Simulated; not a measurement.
Method: DFT PBE, scalar-relativistic, plane waves, PAW. Cutoff 420 eV, Γ-centred meshes of about 0.25 Å⁻¹ or finer for metals and 0.3 Å⁻¹ for insulators (2π included), Gaussian smearing. No spin polarisation.

All energies are static (0 K, no zero-point motion).

Two relaxed structures of Zr2F:

1.

```cif
data_structure
_symmetry_space_group_name_H-M 'Pn-3m:1'
_symmetry_Int_Tables_number 224
_cell_length_a 4.9076
_cell_length_b 4.9076
_cell_length_c 4.9076
_cell_angle_alpha 90.000
_cell_angle_beta 90.000
_cell_angle_gamma 90.000
_cell_volume 118.20
loop_
_atom_site_label
_atom_site_type_symbol
_atom_site_symmetry_multiplicity
_atom_site_Wyckoff_symbol
_atom_site_fract_x
_atom_site_fract_y
_atom_site_fract_z
_atom_site_occupancy
Zr1 Zr 4 b 0.25000 0.25000 0.25000 1
F1 F 2 a 0.00000 0.00000 0.00000 1
```

2.

```cif
data_structure
_symmetry_space_group_name_H-M 'I4_1/amd:1'
_symmetry_Int_Tables_number 141
_cell_length_a 4.9357
_cell_length_b 4.9357
_cell_length_c 8.4768
_cell_angle_alpha 90.000
_cell_angle_beta 90.000
_cell_angle_gamma 90.000
_cell_volume 206.50
loop_
_atom_site_label
_atom_site_type_symbol
_atom_site_symmetry_multiplicity
_atom_site_Wyckoff_symbol
_atom_site_fract_x
_atom_site_fract_y
_atom_site_fract_z
_atom_site_occupancy
Zr1 Zr 8 e 0.50000 0.50000 0.21659 1
F1 F 4 a 0.00000 0.00000 0.00000 1
```

Question: Which would you expect to be lower, and how large is the difference?

Answer: Cell 2 is lower, by 49 meV/atom. Cell 1 has the cuprite type, space group Pn-3m (No. 224), 19.7 Å³/atom and no gap on its mesh; cell 2 has space group I4_1/amd (No. 141), 17.2 Å³/atom and no gap. Counting F atoms around Zr (those within 1.25 times the shortest such distance or 1.15 times the sum of covalent radii, 1.27 where that leaves under three), cell 1 has Zr 2 and cell 2 has Zr 3. The denser one is the lower, and pressure would at first widen the difference. In cell 1, Zr has 2 F at 2.13 Å and 12 Zr at 3.47 Å; around F lie 4 Zr at 2.13 Å. In cell 2, around Zr lie 3 F at 2.40–2.48 Å, 2 Zr at 2.92 Å, 4 Zr at 3.25 Å and 7 Zr at 3.54–3.67 Å; F has 6 Zr at 2.40–2.48 Å. Both come from trial cells of a structure search, whose lowest cell (I4/mmm, 21.6 Å³/atom) lies 158 meV/atom below the lower of the two.

Trial moments fell under 0.15 μB along the way in Pn-3m and I4_1/amd; another start might hold them. Cells relaxed within their symmetry can be saddle points. Some types were kept out of the candidates beforehand, so the set may lack a known form.

Wall times, where recorded: PBE single point (2 runs, 6 atoms), 24 to 64 s each; PBE cell relaxation (3 runs, 3 to 6 atoms), 50 s to 8 min each. They ran on one thread of Intel Xeon at 2.5 GHz (Skylake/Cascade Lake). Launch command: `dft run input.yaml --threads 1 --pin off --max-ram 2560MiB --backend cpu --events-out ev --progress --plain --runs-dir out`. This isn't a like-for-like benchmark. The hosts were shared with other jobs. The program was a development build.
